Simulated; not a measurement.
Level of theory: DFT PBE, scalar-relativistic, plane waves, PAW. All cells share a 420 eV cutoff and Γ-centred k meshes spaced about 0.3 Å⁻¹ or finer (0.25 for metals, 2π included). No spin polarisation.

Temperature and zero-point effects are left out.

Two relaxed structures of SnGe2N2:

A.

```
Sn Ge N
1.0
     1.55113    0.89554    8.97515
    -1.55113    0.89554    8.97515
     0.00000   -1.79109    8.97515
Sn Ge N
1 2 2
Direct
  0.00000 0.00000 0.00000
  0.21075 0.21075 0.21075
  0.78925 0.78925 0.78925
  0.57547 0.57547 0.57547
  0.42453 0.42453 0.42453
```

B.

```
Sn Ge N
1.0
     2.73697   -1.52829    0.00000
     2.73697    1.52829    0.00000
    -0.10959    0.00000    9.00664
Sn Ge N
1 2 2
Direct
  0.00000 0.00000 0.50000
  0.20228 0.20228 0.13168
  0.79772 0.79772 0.86832
  0.46863 0.46863 0.77532
  0.53137 0.53137 0.22468
```

Question: Which would you expect to be lower, and how large is the difference?

Answer: B is lower, by 12 meV/atom. A has space group R-3m (No. 166), 15.0 Å³/atom and no gap on its mesh; B has space group C2/m (No. 12), 15.1 Å³/atom and no gap. Counting N atoms around Ge and Sn (those within 1.25 times the shortest such distance or 1.15 times the sum of covalent radii, 1.27 where that leaves under three; a plus sign parts nearer from farther groups; the shortest distance is added where it exceeds 1.18 times the sum of covalent radii), A has Sn 6 from 3.0 Å, Ge 3 and B has Sn 4+2 from 2.9 Å, Ge 3. Even the lower one lies +0.31 eV/atom against the reference forms of the elements (uncorrected), so neither is stable at this level. In A, Sn has 6 N at 3.04 Å and 6 Sn at 3.10 Å; Ge is surrounded by 3 N at 1.98 Å; around N lie 3 Ge at 1.98 Å and 3 Sn at 3.04 Å. In B, Sn is surrounded by 4 N at 2.92 Å and 6 Sn at 3.06–3.13 Å; around Ge lie 3 N at 1.98 Å; N has 3 Ge at 1.98 Å and 2 Sn at 2.92 Å. Both come from trial cells of a structure search, whose lowest cell (P-6m2, 21.6 Å³/atom) lies 59 meV/atom below the lower of the two.

For metals, differences of a few meV/atom aren't resolved. No dispersion correction is applied, so the spacing and binding between layers, chains or molecules are poorly described (R-3m), and this can change margins and order among such cells. Cells relaxed within their symmetry can be saddle points. Some structure types and database cells were kept out of the candidates from the start, so a known form may be missing.

Time and hardware: 3 of the runs behind this (PBE cell relaxation; inputs of 5 atoms) needed 54 s to 5.8 min of wall time each, on one thread of Arm Neoverse V1. Launch command: `dft run input.yaml --threads 1 --pin off --max-ram 2560MiB --backend cpu --events-out ev --progress --plain --runs-dir out`. The hosts were shared, so the times are rough. The program was a development build.
